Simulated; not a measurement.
**Mo2N: further runs on a relaxed guess**

The task, for Mo2N: measure the bulk modulus from energies at several volumes.

Program: an electronic-structure code. Level of theory: DFT PBE, scalar-relativistic, plane waves, PAW. These are calculated values, not measurements.

## 1. Starting point

Symmetry: P4/mmm, No. 123, tetragonal system. Conventional cell: a = 2.974 Å, b = 2.974 Å, c = 4.174 Å, α = 90.00°, β = 90.00°, γ = 90.00°. Mo (site symmetry 4/mmm) has 4 N at 2.10 Å in its first shell of neighbours. Around Mo (site symmetry 4/mmm) lie 2 N at 2.09 Å. N (site symmetry 4/mmm) is surrounded by 6 Mo at 2.09 to 2.10 Å.

Coordinates:

```cif
data_structure
_symmetry_space_group_name_H-M 'P 1'
_symmetry_Int_Tables_number 1
_cell_length_a 2.9735
_cell_length_b 2.9735
_cell_length_c 4.1743
_cell_angle_alpha 90.000
_cell_angle_beta 90.000
_cell_angle_gamma 90.000
_cell_volume 36.91
loop_
_atom_site_label
_atom_site_type_symbol
_atom_site_fract_x
_atom_site_fract_y
_atom_site_fract_z
_atom_site_occupancy
Mo1 Mo 0.00000 0.00000 0.00000 1
Mo2 Mo 0.50000 0.50000 0.50000 1
N1 N 0.50000 0.50000 0.00000 1
```

The cell was relaxed beforehand at this level, from a generated guess; it needn't be the stable form of this composition. At a tolerance of 0.05 Å it has space group P4/mmm (No. 123); it has 12.30 Å³/atom, an uncorrected energy of -0.21 eV/atom over the elements and, on its mesh, gap none (metal).

## 2. Point at V/V0 = 0.97

Input file input.yaml:

```yaml
crystal:
  lattice:
    - [2.9435003079, 0.0, 0.0]
    - [0.0, 2.9435003079, 0.0]
    - [0.0, 0.0, 4.1321118807]
  atoms:
    - { symbol: Mo, position: [0.0, 0.0, 0.0] }
    - { symbol: Mo, position: [0.5, 0.5, 0.5] }
    - { symbol: "N", position: [0.5, 0.5, 0.0] }
basis:
  ecutwfc: 420
kpoints:
  mp_grid: { grid: [16, 16, 12] }
hamiltonian:
  xc: pbe
scf:
  occupations: { method: gaussian, width: 0.1 }
output:
  forces: true
  stress: true
  eigenvalues: true
relax:
  adjacent_minimum: "off"
  f_tol: 0.01
  max_steps: 30
  cell: { stress_tol: 0.1, fix: [volume] }
```

The run is started by

```console
dft run input.yaml --threads 1 --pin off --max-ram 3072MiB --backend cpu --events-out ev --progress --plain --runs-dir out
```

Output (excerpt; [...] marks lines left out):

```text
Warning: RAYON_NUM_THREADS=1 ignored (pool sized by the plan → 1); use --threads N
[...]
Pseudopotentials: kind: paw
Pseudopotential: Mo, paw, valence charge 14, recommended cutoff 420 eV (normal), Mo.paw
Pseudopotential: N, paw, valence charge 5, recommended cutoff 420 eV (normal), N.paw
Functional definition: PBE
[...]
Crystal: 3 atoms, lattice volume = 35.801 Å³
Basis set: ecut = 420 eV, 681 PW (Γ), exchange–correlation on 40×40×60 points (8 copies of the dense FFT grid, shifted against one another)
Bands: 21, of which v1, the nominal top of the filled ones, is band 17 counted from 1 (16 counted from 0)
Symmetry: 16 space group operations
Space group: P4/mmm (ITA 123), of the structure as read, at distance tolerance 3.3e-5 Å
k-points: 315 of 3072
[...]
SCF iter   1: F=—  HF=-10296.683578 eV  |F-HF|=—  |Δ(HF+E_count)|=         —  Δρ=1.40e-2  dr2=1.34e-1  ethr=1.77e-3  ⟨swp⟩=5.1  Hψ=29807  notcnv=0
[...]
relax step   1: F+E_penalty+E_count = -10296.66919015 eV  Δ(F+E_penalty+E_count) = +0.000e0 eV  max|allowed force component| = 2.945e-29 eV/Å  Δτ_max = 0.0000 Å  P = +9.942 GPa  Ω = 35.801 Å³  fix = [volume]  reactions: volume +9.942 GPa  (6 SCF iters, dr2 threshold 1.00e-7 eV, accepted)
[...]
relax step   2: F+E_penalty+E_count = -10296.66921818 eV  Δ(F+E_penalty+E_count) = -2.803e-5 eV  max|allowed force component| = 1.187e-29 eV/Å  Δτ_max = 0.0000 Å  P = +9.934 GPa  Ω = 35.801 Å³  energy of the carried Pulay correction = -1.767e-7 eV  fix = [volume]  reactions: volume +9.934 [...]
relax step   3: F+E_penalty+E_count = -10296.66921701 eV  Δ(F+E_penalty+E_count) = +1.174e-6 eV  max|allowed force component| = 7.626e-30 eV/Å  Δτ_max = 0.0000 Å  P = +9.934 GPa  Ω = 35.801 Å³  fix = [volume]  reactions: volume +9.934 GPa  stress off target by 8.77e-3 GPa on what of the [...]
SCF converged after 8 iterations
Free energy (F): -10296.669217 eV
[...]
E sigma→0 (E₀):  -10296.664811 eV
Entropy (-TS):   -0.008813 eV (-2.938 meV/atom)
Fermi energy:    20.973614 eV
[...]
--- Forces (eV/Å), atoms counted from 1 ---
  atom   1  Mo    -0.00000000    -0.00000000     0.00000000
  atom   2  Mo     0.00000000     0.00000000     0.00000000
  atom   3  N      0.00000000     0.00000000     0.00000000
[...]
--- Stress (GPa, compression-positive) ---
        9.929963       0.000000       0.000000
        0.000000       9.929963       0.000000
        0.000000       0.000000       9.943117
  P = ⅓ Tr σ = 9.9343 GPa (99.343 kbar)
--- Band table (eV; the first three rows and the last of 315) ---
[... band rows left out ...]
[...]
--- Relaxed structure (2 steps of the walk, 2 accepted, 1 SCFs on fresh bases) ---
  F+E_penalty+E_count = -10296.66921701 eV   max|allowed force component| = 7.626e-30 eV/Å   (the final SCF, on the basis selected at the relaxed cell)
  cell:  # Å, volume = 35.8014 Å³
    - [2.9427673029845405, 1.0750232099764115e-35, 0.0]
    - [1.0750232099764115e-35, 2.9427673029845405, 0.0]
    - [0.0, 0.0, 4.134170647318215]
  atoms:
    - { symbol: Mo, position: [5.4950910736796784e-36, -4.089370101343017e-36, 0.0] }
    - { symbol: Mo, position: [0.5, 0.5, 0.5] }
    - { symbol: N, position: [0.5, 0.5, 0.0] }
```

Wall time 35 s (1 thread of Arm Neoverse V2, shared host); peak memory 0.47 GiB.

Step by step:

```csv
step,energy from step 1 (eV/cell),largest force component (eV/Å),pressure (GPa),volume (Å³)
1,0.0000,0.0000,9.94,35.80
2,0.0000,0.0000,9.93,35.80
3,0.0000,0.0000,9.93,35.80
```

Step 1 is the start. Step 3 repeats the geometry before it on a plane-wave basis chosen anew for that cell, so its energy need not be comparable with the rows above.

|  | before | after | change |
| --- | --- | --- | --- |
| a (Å) | 2.944 | 2.943 | 0.0 % |
| b (Å) | 2.944 | 2.943 | 0.0 % |
| c (Å) | 4.132 | 4.134 | 0.0 % |
| volume (Å³/atom) | 11.93 | 11.93 | 0.0 % |
| shortest distance (Å) | 2.066 | 2.067 | 0.0 % |
| space group (0.01 Å) | P4/mmm | P4/mmm | same |

The run keeps the 16 symmetry operations of the start, so it could not have lowered the symmetry.

## 3. Changing settings: dispersion d3bj, occupations.width 0.01

Changes to input.yaml since step 2:

```diff
@@ -15,8 +15,9 @@
   xc: pbe
+  dispersion: d3bj
 scf:
-  occupations: { method: gaussian, width: 0.1 }
+  occupations: { method: gaussian, width: 0.01 }
 output:
   forces: true
+  eigenvalues: true
   stress: true
-  eigenvalues: true
 relax:
```

The run is started by

```console
dft run input.yaml --threads 1 --pin off --max-ram 3072MiB --backend cpu --events-out ev --progress --plain --runs-dir out
```

Output (excerpt; [...] marks lines left out):

```text
Warning: RAYON_NUM_THREADS=1 ignored (pool sized by the plan → 1); use --threads N
[...]
Pseudopotentials: kind: paw
Pseudopotential: Mo, paw, valence charge 14, recommended cutoff 420 eV (normal), Mo.paw
Pseudopotential: N, paw, valence charge 5, recommended cutoff 420 eV (normal), N.paw
Functional definition: PBE
[...]
Crystal: 3 atoms, lattice volume = 35.801 Å³
Basis set: ecut = 420 eV, 681 PW (Γ), exchange–correlation on 40×40×60 points (8 copies of the dense FFT grid, shifted against one another)
Bands: 21, of which v1, the nominal top of the filled ones, is band 17 counted from 1 (16 counted from 0)
Symmetry: 16 space group operations
Space group: P4/mmm (ITA 123), of the structure as read, at distance tolerance 3.3e-5 Å
k-points: 315 of 3072
[...]
SCF iter   1: F=—  HF=-10298.331464 eV  |F-HF|=—  |Δ(HF+E_count)|=         —  Δρ=1.41e-2  dr2=1.36e-1  ethr=1.77e-3  ⟨swp⟩=6.0  Hψ=30715  notcnv=0
[...]
--- Forces (eV/Å), atoms counted from 1 ---
  atom   1  Mo    -0.00000000     0.00000000     0.00000000
  atom   2  Mo     0.00000000     0.00000000     0.00000000
  atom   3  N      0.00000000     0.00000000     0.00000000
[...]
--- Stress (GPa, compression-positive) ---
        2.179648       0.000000       0.000000
        0.000000       2.179648       0.000000
        0.000000       0.000000       2.180086
  P = ⅓ Tr σ = 2.1798 GPa (21.798 kbar)
--- Band table (eV; the first three rows and the last of 315) ---
[... band rows left out ...]
[...]
--- Relaxed structure (2 steps of the walk, 2 accepted, 1 SCFs on fresh bases) ---
  F+E_penalty+E_count = -10298.31680723 eV   max|allowed force component| = 1.078e-29 eV/Å   (the final SCF, on the basis selected at the relaxed cell)
  cell:  # Å, volume = 35.8014 Å³
    - [2.9425132532756004, 0.0, 0.0]
    - [0.0, 2.9425132532756004, 0.0]
    - [0.0, 0.0, 4.134884547374893]
  atoms:
    - { symbol: Mo, position: [1.0223425253357542e-35, -2.0446850506715087e-36, 0.0] }
    - { symbol: Mo, position: [0.5, 0.5, 0.5] }
    - { symbol: N, position: [0.5, 0.5, 0.0] }
```

Wall time 36 s (1 thread of Arm Neoverse V2, shared host); peak memory 0.47 GiB.

| run | ending | energy change | pressure (GPa) | gap (eV) | force (eV/Å) | cycles | time |
| --- | --- | --- | --- | --- | --- | --- | --- |
| step 2 | converged | 0 | 9.9 | 0.00 | 0.00 | - | 35 s |
| variant | converged | -550.6 meV/atom (σ→0) (dispersion and other settings together) | 2.2 | 0.00 | 0.00 | - | 36 s |

Changing the dispersion term and smearing moves the energy by -550.6 meV/atom (σ→0 values), and the pressure goes from 9.9 to 2.2 GPa.

## 4. Volume × 1.03

Changes to input.yaml since step 2:

```diff
@@ -2,5 +2,5 @@
   lattice:
-    - [2.9435003079, 0.0, 0.0]
-    - [0.0, 2.9435003079, 0.0]
-    - [0.0, 0.0, 4.1321118807]
+    - [3.0029809861, 0.0, 0.0]
+    - [0.0, 3.0029809861, 0.0]
+    - [0.0, 0.0, 4.2156113851]
   atoms:
```

The run is started by

```console
dft run input.yaml --threads 1 --pin off --max-ram 3072MiB --backend cpu --events-out ev --progress --plain --runs-dir out
```

Output (excerpt; [...] marks lines left out):

```text
[...]
relax step   3: F+E_penalty+E_count = -10296.67304742 eV  Δ(F+E_penalty+E_count) = +9.975e-9 eV  max|allowed force component| = 1.459e-29 eV/Å  Δτ_max = 0.0000 Å  P = -8.378 GPa  Ω = 38.016 Å³  fix = [volume]  reactions: volume -8.378 GPa  stress off target by 2.22e-2 GPa on what of the [...]
SCF converged after 8 iterations
Free energy (F): -10296.673047 eV
[...]
E sigma→0 (E₀):  -10296.668109 eV
Entropy (-TS):   -0.009877 eV (-3.292 meV/atom)
Fermi energy:    19.552824 eV
[...]
--- Forces (eV/Å), atoms counted from 1 ---
  atom   1  Mo    -0.00000000    -0.00000000     0.00000000
  atom   2  Mo     0.00000000     0.00000000     0.00000000
  atom   3  N      0.00000000     0.00000000     0.00000000
[...]
--- Stress (GPa, compression-positive) ---
       -8.366938       0.000000       0.000000
        0.000000      -8.366938       0.000000
        0.000000       0.000000      -8.400266
  P = ⅓ Tr σ = -8.3780 GPa (-83.780 kbar)
--- Band table (eV; the first three rows and the last of 315) ---
  k-point 0: bands = ["-42.2427", "-41.7639", "-16.4337", "-16.3625", "-16.3625", "-15.6448", "-15.5076", "-15.5076", "1.9441", "13.8810", "14.6630", "14.8221", "15.9490", "15.9490", "17.8052", "17.8052", "17.9984", "19.2567", "19.7646", "21.6885", "22.2479"]
[...]
--- Relaxed structure (2 steps of the walk, 2 accepted, 1 SCFs on fresh bases) ---
  F+E_penalty+E_count = -10296.67304742 eV   max|allowed force component| = 1.459e-29 eV/Å   (the final SCF, on the basis selected at the relaxed cell)
  cell:  # Å, volume = 38.0159 Å³
    - [3.0037174977292613, -1.0750232099807843e-35, 0.0]
    - [-1.0750232099807843e-35, 3.0037174977292613, 0.0]
    - [0.0, 0.0, 4.213544302454785]
  atoms:
    - { symbol: Mo, position: [5.219233183130754e-39, -5.219233183130755e-39, 0.0] }
    - { symbol: Mo, position: [0.5, 0.5, 0.49999999999999994] }
    - { symbol: N, position: [0.5, 0.5, 0.0] }
```

Wall time 42 s (1 thread of Arm Neoverse V2, shared host); peak memory 0.48 GiB.

## 5. The cell scaled to 0.94 of its volume

Changes to input.yaml since step 4:

```diff
@@ -2,5 +2,5 @@
   lattice:
-    - [3.0029809861, 0.0, 0.0]
-    - [0.0, 3.0029809861, 0.0]
-    - [0.0, 0.0, 4.2156113851]
+    - [2.9121112476, 0.0, 0.0]
+    - [0.0, 2.9121112476, 0.0]
+    - [0.0, 0.0, 4.0911032379]
   atoms:
```

The run is started by

```console
dft run input.yaml --threads 1 --pin off --max-ram 3072MiB --backend cpu --events-out ev --progress --plain --runs-dir out
```

Output (excerpt; [...] marks lines left out):

```text
Warning: RAYON_NUM_THREADS=1 ignored (pool sized by the plan → 1); use --threads N
[...]
Pseudopotentials: kind: paw
Pseudopotential: Mo, paw, valence charge 14, recommended cutoff 420 eV (normal), Mo.paw
Pseudopotential: N, paw, valence charge 5, recommended cutoff 420 eV (normal), N.paw
Functional definition: PBE
[...]
Crystal: 3 atoms, lattice volume = 34.694 Å³
Basis set: ecut = 420 eV, 673 PW (Γ), exchange–correlation on 40×40×60 points (8 copies of the dense FFT grid, shifted against one another)
Bands: 21, of which v1, the nominal top of the filled ones, is band 17 counted from 1 (16 counted from 0)
Symmetry: 16 space group operations
Space group: P4/mmm (ITA 123), of the structure as read, at distance tolerance 3.3e-5 Å
k-points: 315 of 3072
[...]
SCF iter   1: F=—  HF=-10296.578462 eV  |F-HF|=—  |Δ(HF+E_count)|=         —  Δρ=1.51e-2  dr2=1.54e-1  ethr=1.77e-3  ⟨swp⟩=5.1  Hψ=29864  notcnv=0
[...]
  atom   1  Mo    -0.00000000    -0.00000000     0.00000000
  atom   2  Mo    -0.00000000     0.00000000     0.00000000
  atom   3  N      0.00000000     0.00000000     0.00000000
[...]
--- Stress (GPa, compression-positive) ---
       21.610180       0.000000       0.000000
        0.000000      21.610180       0.000000
        0.000000       0.000000      21.609569
  P = ⅓ Tr σ = 21.6100 GPa (216.100 kbar)
--- Band table (eV; the first three rows and the last of 315) ---
[... band rows left out ...]
[...]
--- Relaxed structure (2 steps of the walk, 2 accepted, 1 SCFs on fresh bases) ---
  F+E_penalty+E_count = -10296.56131150 eV   max|allowed force component| = 5.916e-30 eV/Å   (the final SCF, on the basis selected at the relaxed cell)
  cell:  # Å, volume = 34.6942 Å³
    - [2.911440503852319, 2.6868887560255194e-36, 0.0]
    - [2.6868887560255194e-36, 2.911440503852319, 0.0]
    - [0.0, 0.0, 4.092988488866281]
  atoms:
    - { symbol: Mo, position: [1.0764189056225691e-38, -2.2873901744479598e-38, 0.0] }
    - { symbol: Mo, position: [0.5, 0.5, 0.5] }
    - { symbol: N, position: [0.5, 0.5, 0.0] }
```

Run time: 35 s. Hardware: 1 thread of Arm Neoverse V2, shared host; peak memory 0.49 GiB.

The steps of the relaxation:

| step | energy from step 1 (eV/cell) | largest force component (eV/Å) | pressure (GPa) | volume (Å³) |
| --- | --- | --- | --- | --- |
| 1 | 0.0000 | 0.0000 | 21.62 | 34.69 |
| 2 | 0.0000 | 0.0000 | 21.61 | 34.69 |
| 3 | 0.0000 | 0.0000 | 21.61 | 34.69 |

Step 1 is the start. Step 3 repeats the geometry before it on a plane-wave basis chosen anew for that cell, so its energy need not be comparable with the rows above.

|  | before | after | change |
| --- | --- | --- | --- |
| a (Å) | 2.912 | 2.911 | 0.0 % |
| b (Å) | 2.912 | 2.911 | 0.0 % |
| c (Å) | 4.091 | 4.093 | 0.0 % |
| volume (Å³/atom) | 11.56 | 11.56 | 0.0 % |
| shortest distance (Å) | 2.046 | 2.046 | 0.0 % |
| space group (0.01 Å) | P4/mmm | P4/mmm | same |

Forces and stress were held to the start's 16 operations: a distortion of lower symmetry was not tested.

## 6. Point at V/V0 = 1.06

Changes to input.yaml since step 5:

```diff
@@ -2,5 +2,5 @@
   lattice:
-    - [2.9121112476, 0.0, 0.0]
-    - [0.0, 2.9121112476, 0.0]
-    - [0.0, 0.0, 4.0911032379]
+    - [3.0326011686, 0.0, 0.0]
+    - [0.0, 3.0326011686, 0.0]
+    - [0.0, 0.0, 4.2540616371]
   atoms:
```

The run is started by

```console
dft run input.yaml --threads 1 --pin off --max-ram 3072MiB --backend cpu --events-out ev --progress --plain --runs-dir out
```

Output (excerpt; [...] marks lines left out):

```text
[...]
relax step   3: F+E_penalty+E_count = -10296.58985793 eV  Δ(F+E_penalty+E_count) = -5.249e-6 eV  max|allowed force component| = 1.144e-29 eV/Å  Δτ_max = 0.0000 Å  P = -15.500 GPa  Ω = 39.123 Å³  fix = [volume]  reactions: volume -15.500 GPa  stress off target by 3.30e-2 GPa on what of the [...]
SCF converged after 8 iterations
Free energy (F): -10296.589858 eV
[...]
E sigma→0 (E₀):  -10296.584630 eV
Entropy (-TS):   -0.010456 eV (-3.485 meV/atom)
Fermi energy:    18.897703 eV
[...]
--- Forces (eV/Å), atoms counted from 1 ---
  atom   1  Mo    -0.00000000    -0.00000000     0.00000000
  atom   2  Mo     0.00000000     0.00000000     0.00000000
  atom   3  N      0.00000000     0.00000000     0.00000000
[...]
--- Stress (GPa, compression-positive) ---
      -15.483084      -0.000000       0.000000
       -0.000000     -15.483084       0.000000
        0.000000       0.000000     -15.532646
  P = ⅓ Tr σ = -15.4996 GPa (-154.996 kbar)
--- Band table (eV; the first three rows and the last of 315) ---
  k-point 0: bands = ["-42.9005", "-42.4397", "-17.0468", "-17.0178", "-17.0178", "-16.3311", "-16.1978", "-16.1978", "1.5130", "13.3730", "14.1988", "14.2411", "15.3797", "15.3797", "17.2197", "17.2197", "17.4111", "18.6023", "19.1038", "20.9359", "21.4698"]
[...]
--- Relaxed structure (2 steps of the walk, 2 accepted, 1 SCFs on fresh bases) ---
  F+E_penalty+E_count = -10296.58985793 eV   max|allowed force component| = 1.144e-29 eV/Å   (the final SCF, on the basis selected at the relaxed cell)
  cell:  # Å, volume = 39.1232 Å³
    - [3.0334793382460497, 1.0752868703510566e-35, 0.0]
    - [1.0752868703510566e-35, 3.0334793382460497, 0.0]
    - [0.0, 0.0, 4.251598955377567]
  atoms:
    - { symbol: Mo, position: [-1.5504766838363442e-38, 6.460319515984768e-39, 0.0] }
    - { symbol: Mo, position: [0.5, 0.5, 0.5] }
    - { symbol: N, position: [0.5, 0.5, 0.0] }
```

Run time: 42 s. Hardware: 1 thread of Arm Neoverse V2, shared host; peak memory 0.52 GiB.

## 7. Changing settings: ecutrho_ratio 12, mp_grid.shift [0.5, 0.5, 0.5], eigensolver.kind davidson

Input file input.yaml:

```yaml
crystal:
  lattice:
    - [3.0334793382, 0.0, 0.0]
    - [0.0, 3.0334793382, 0.0]
    - [0.0, 0.0, 4.2515989554]
  atoms:
    - { symbol: Mo, position: [0.0, 0.0, 0.0] }
    - { symbol: Mo, position: [0.5, 0.5, 0.5] }
    - { symbol: "N", position: [0.5, 0.5, 0.0] }
basis:
  ecutwfc: 420
  ecutrho_ratio: 12
kpoints:
  mp_grid: { grid: [16, 16, 12], shift: [0.5, 0.5, 0.5] }
hamiltonian:
  xc: pbe
scf:
  occupations: { method: gaussian, width: 0.1 }
  eigensolver: { kind: davidson }
output:
  forces: true
  eigenvalues: true
  stress: true
```

The run is started by

```console
dft run input.yaml --threads 1 --pin off --max-ram 3072MiB --backend cpu --events-out ev --progress --plain --runs-dir out
```

Output (excerpt; [...] marks lines left out):

```text
Warning: RAYON_NUM_THREADS=1 ignored (pool sized by the plan → 1); use --threads N
[...]
Pseudopotentials: kind: paw
Pseudopotential: Mo, paw, valence charge 14, recommended cutoff 420 eV (normal), Mo.paw
Pseudopotential: N, paw, valence charge 5, recommended cutoff 420 eV (normal), N.paw
Functional definition: PBE
[...]
Crystal: 3 atoms, lattice volume = 39.123 Å³
Basis set: ecut = 420 eV, 751 PW (Γ), exchange–correlation on 72×72×100 points (8 copies of the dense FFT grid, shifted against one another)
Bands: 21, of which v1, the nominal top of the filled ones, is band 17 counted from 1 (16 counted from 0)
Symmetry: 16 space group operations
Space group: P4/mmm (ITA 123), of the structure as read, at distance tolerance 3.4e-5 Å
k-points: 216 of 3072
[...]
SCF iter   1: F=—  HF=-10296.596620 eV  |F-HF|=—  |Δ(HF+E_count)|=         —  Δρ=1.07e-2  dr2=6.97e-2  ethr=1.77e-3  ⟨swp⟩=4.6  Hψ=17290  notcnv=0
[...]
SCF iter   8: F=-10296.589977 eV  HF=-10296.589977 eV  |F-HF|=9.84e-9  |Δ(HF+E_count)|=   8.02e-9  Δρ=4.29e-6  dr2=1.13e-8  ethr=1.00e-12  ⟨swp⟩=3.4  Hψ=11575  notcnv=0
[...]
SCF converged after 8 iterations
Free energy (F): -10296.589977 eV
[...]
E sigma→0 (E₀):  -10296.584531 eV
Entropy (-TS):   -0.010891 eV (-3.630 meV/atom)
Fermi energy:    18.870964 eV
[...]
--- Forces (eV/Å), atoms counted from 1 ---
  atom   1  Mo    -0.00000000     0.00000000     0.00000000
  atom   2  Mo     0.00000000     0.00000000     0.00000000
  atom   3  N      0.00000000     0.00000000     0.00000000
[...]
--- Stress (GPa, compression-positive) ---
      -15.186538       0.000000       0.000000
        0.000000     -15.186538       0.000000
        0.000000       0.000000     -16.069513
  P = ⅓ Tr σ = -15.4809 GPa (-154.809 kbar)
--- Band table (eV; the first three rows and the last of 216) ---
[... band rows left out ...]
[...]
```

Run time: 14 s. Hardware: 1 thread of Arm Neoverse V2, shared host; peak memory 0.42 GiB.

| run | ending | energy change | pressure (GPa) | gap (eV) | force (eV/Å) | cycles | time |
| --- | --- | --- | --- | --- | --- | --- | --- |
| step 6 | converged | 0 | -15.5 | 0.00 | 0.00 | - | 42 s |
| variant | converged | 0.0 meV/atom | -15.5 | 0.00 | 0.00 | 8 | 14 s |

Changing the numerical grids, k-point mesh and solver leaves the energy as it was (0.0 meV/atom).

(Part 1 of 2 ends here.)
